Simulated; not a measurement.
Input

```yaml
crystal:
  lattice:
    - [0.0, 2.0266736667, 2.0266736667]
    - [2.0266736667, 0.0, 2.0266736667]
    - [2.0266736667, 2.0266736667, 0.0]
  atoms:
    - { symbol: Pt, position: [0.0, 0.0, 0.0] }
hamiltonian:
  xc: b3lyp
  pseudopotentials:
    kind: paw
    paw:
      Pt: "pseudopotentials/Pt.paw"
basis:
  ecutwfc: 420
  fft_grid_basis: typed
kpoints:
  mp_grid: { grid: [7, 7, 7], shift: [0, 0, 0] }
magnetization:
  spin_polarized: false
scf:
  occupations: { method: fermi_dirac, width: 0.1 }
```

and its output:

```
Engine: dft, x86_64-unknown-linux-gnu
Pseudopotentials: kind: paw
Pseudopotential: Pt, paw, valence charge 18, recommended cutoff 420 eV (normal) 
Functional definition: B3LYP
  parameter a0 = 0.2
  parameter ax = 0.72
  parameter ac = 0.81
  exchange = (1 - a0 - ax)*slater_x + ax*b88_x + a0*exact_x
  correlation = (1 - ac)*vwn_rpa_c + ac*lyp_c
Crystal: 1 atoms, lattice volume = 16.649 Å³
Basis set: ecut = 420 eV, 331 PW (Γ), exchange–correlation on 40×40×40 points (8 copies of the dense FFT grid, shifted against one another)
Bands: 13, of which v1, the nominal top of the filled ones, is band 9 counted from 1 (8 counted from 0)
Symmetry: 48 space group operations
Space group: Fm-3m (ITA 225), of the structure as read, at distance tolerance 2.6e-5 Å
k-points: 20 of 343
Non-local potential: Pt, projectors of the file, l = 0: 3, l = 1: 2, l = 2: 2, l = 3: 1
PAW form: soft (Blöchl's): semilocal exchange-correlation on the pseudo side does not see the compensation charge
PAW frozen core: Pt, regenerated for the run's functional, and the local potential with it (the file was generated under x = pbe(κ = 0.804, μ = 0.2195149727645171), c = pbe(β = 0.06672455060314922))
PAW one-centre angular grid: Pt, 590 points (default); XC on 64 Gauss nodes
Initial density: superposition of atomic densities (neutral atoms: chi_scale 0, normalization atom), corrected by the library's trained network
Initial wavefunctions: pseudopotential atomic-orbital guess
Functional: x = 0.1 slater + 0.9 b88, c = 0.19 vwn_rpa + 0.81 lyp, warm-up for x = 0.08 slater + 0.72 b88 + 0.2 exact, c = 0.19 vwn_rpa + 0.81 lyp
SCF iter   1: F=—  HF=-12537.064119 eV  |F-HF|=—  |Δ(HF+E_count)|=         —  Δρ=9.32e-3  dr2=1.40e-2  ethr=1.77e-3  ⟨swp⟩=7.5  Hψ=1110  notcnv=0
SCF iter   2: F=—  HF=-12537.062068 eV  |F-HF|=—  |Δ(HF+E_count)|=   2.05e-3  Δρ=5.19e-3  dr2=3.73e-3  ethr=7.75e-5  ⟨swp⟩=2.1  Hψ=469  notcnv=0  defer=2
iter 3 solved again at ethr=3.02e-7 eV; its pass at ethr=2.07e-5 eV (dr2=5.44e-5 eV) is discarded
SCF iter   3: F=—  HF=-12537.061637 eV  |F-HF|=—  |Δ(HF+E_count)|=   4.31e-4  Δρ=6.37e-4  dr2=5.58e-5  ethr=3.02e-7  ⟨swp⟩=3.0  Hψ=1007  notcnv=0
SCF iter   4: F=—  HF=-12537.061652 eV  |F-HF|=—  |Δ(HF+E_count)|=   1.52e-5  Δρ=1.41e-4  dr2=2.66e-6  ethr=3.02e-7  ⟨swp⟩=3.0  Hψ=566  notcnv=0
SCF iter   5: F=—  HF=-12537.061652 eV  |F-HF|=—  |Δ(HF+E_count)|=   9.78e-8  Δρ=1.03e-5  dr2=9.09e-9  ethr=1.48e-8  ⟨swp⟩=3.0  Hψ=526  notcnv=0
SCF iter   6: F=-12537.061652 eV  HF=-12537.061652 eV  |F-HF|=6.18e-11  |Δ(HF+E_count)|=   6.78e-9  Δρ=7.31e-7  dr2=2.30e-11  ethr=5.05e-11  ⟨swp⟩=3.0  Hψ=617  notcnv=0
SCF 1 converged in 6 iterations: F = -12537.061652 eV  dr2 = 2.30e-11
Initial density: handed on by an earlier stage of this run
Initial wavefunctions: those handed on with the density
Functional: x = 0.08 slater + 0.72 b88 + 0.2 exact, c = 0.19 vwn_rpa + 0.81 lyp
Frozen-core exchange: fock
iter 1 solved again at ethr=4.83e-5 eV; its pass at ethr=1.00e-1 eV (dr2=8.69e-3 eV) is discarded
SCF iter   1: F=—  HF=-12536.526532 eV  |F-HF|=—  |Δ(HF+E_count)|=         —  Δρ=1.07e-2  dr2=1.63e-2  ethr=4.83e-5  ⟨swp⟩=3.7  Hψ=1058  notcnv=0
SCF iter   2: F=—  HF=-12536.539394 eV  |F-HF|=—  |Δ(HF+E_count)|=   1.29e-2  Δρ=5.92e-3  dr2=4.42e-3  ethr=4.77e-5  ⟨swp⟩=3.0  Hψ=535  notcnv=0
SCF iter   3: F=—  HF=-12536.544555 eV  |F-HF|=—  |Δ(HF+E_count)|=   5.16e-3  Δρ=2.48e-3  dr2=9.27e-4  ethr=6.59e-6  ⟨swp⟩=2.1  Hψ=452  notcnv=0
SCF iter   4: F=-12536.545702 eV  HF=-12536.545709 eV  |F-HF|=6.95e-6  |Δ(HF+E_count)|=   1.15e-3  Δρ=4.01e-4  dr2=2.70e-5  ethr=1.59e-6  ⟨swp⟩=3.0  Hψ=547  notcnv=0
SCF 2 stopped early in 4 iterations: F = -12536.545702 eV  dr2 = 2.70e-5
hybrid outer 1: dexx = +3.150e-2 eV, tail = 7.40e-5 eV
Frozen-core exchange: fock
SCF iter   1: F=—  HF=-12536.546039 eV  |F-HF|=—  |Δ(HF+E_count)|=         —  Δρ=1.61e-4  dr2=2.48e-6  ethr=2.06e-6  ⟨swp⟩=4.2  Hψ=625  notcnv=0
SCF iter   2: F=—  HF=-12536.546045 eV  |F-HF|=—  |Δ(HF+E_count)|=   5.46e-6  Δρ=9.57e-5  dr2=2.74e-7  ethr=7.77e-9  ⟨swp⟩=3.0  Hψ=613  notcnv=0
SCF iter   3: F=-12536.546045 eV  HF=-12536.546045 eV  |F-HF|=1.53e-8  |Δ(HF+E_count)|=   1.97e-7  Δρ=3.57e-5  dr2=3.59e-8  ethr=1.26e-9  ⟨swp⟩=2.5  Hψ=473  notcnv=0  defer=2
SCF 3 converged in 3 iterations: F = -12536.546045 eV  dr2 = 3.59e-8
hybrid outer 2: dexx = +7.635e-6 eV, tail = 8.98e-8 eV, Δε = 2.30e-2 eV (about 8.63e-4 eV left of the loop's levels)
hybrid SCF converged: 2 outer / 7 inner (+6 warm-up), last move |dexx| = 7.64e-6 eV, tail = 8.98e-8 eV
Stability not checked: this state was not tested for a lower state beside it, because the functional holds exact exchange (a hybrid, or Hartree-Fock), whose exchange loop this test does not read (fock_operator; see scf.lower_state_search)
Free energy (F): -12536.546045 eV
Frozen-core exchange: fock
Harris-Foulkes:  -12536.546045 eV  (|F-HF|=1.53e-8)
Internal energy: -12536.534494 eV  (E = F + TS)
E sigma→0 (E₀):  -12536.540270 eV
Entropy (-TS):   -0.011551 eV (-11.551 meV/atom)
Fermi energy:    20.331124 eV
--- Per-component energies (eV) ---
  E_band       = -204.704662
  E_kinetic    = 637.005113
  E_local      = -1596.856275  (includes V_loc(G=0)·N_el)
  E_nonlocal   = 201.129863
  E_hartree    = 590.668303
  E_xc         = -212.094665
  E_vxc        = -243.763825  (∫ρ·V_xc dr)
  E_exx        = -56.732776  (= α·E_x^exact, valence–valence)
  E_paw        = -9459.525879  (= ΣΔE_a)
  E_vpaw       = -270.094412  (= ΣTr[D̂ρ^β])
  E_aug_tail   = 0.000199  (compensation charges beyond the density's cutoff)
  E_ewald      = -2638.634700
  E_core_change = -1.493676  (= ΣΔE_core)
  E_smearing   = -0.011551  (= −TS)
  E_closure    = 0.000000  (closes the sum)
  Σ components = -12536.546045   (vs F -12536.546045, Δ=0.00e0)
--- Band table (eV; the first three rows and the last of 20) ---
  k-point 0: bands = ["-81.4426", "-34.3948", "-34.3948", "-34.3948", "10.4317", "16.3318", "16.3318", "16.3318", "18.1178", "18.1178", "36.6877"]
  k-point 1: bands = ["-81.4385", "-34.4707", "-34.4082", "-34.4082", "11.2246", "16.0994", "16.5847", "16.5847", "18.0489", "18.0489", "37.5866"]
  k-point 2: bands = ["-81.4282", "-34.6374", "-34.4368", "-34.4368", "12.7785", "16.5524", "16.5643", "16.5643", "18.7252", "18.7252", "33.2594"]
  k-point 19: bands = ["-81.4116", "-34.6800", "-34.6577", "-34.5391", "14.5794", "15.2591", "16.3453", "18.0381", "20.6723", "26.9259", "29.0891"]
  guard bands above this table: 2 of the run's 13 bands. The solve was not asked for them (output.publish_guard_bands: true or output.eigenvalues: true publishes all)
```

The run behind this took 2.9 s of wall time on 4 threads (processor not recorded). The program was a development build.
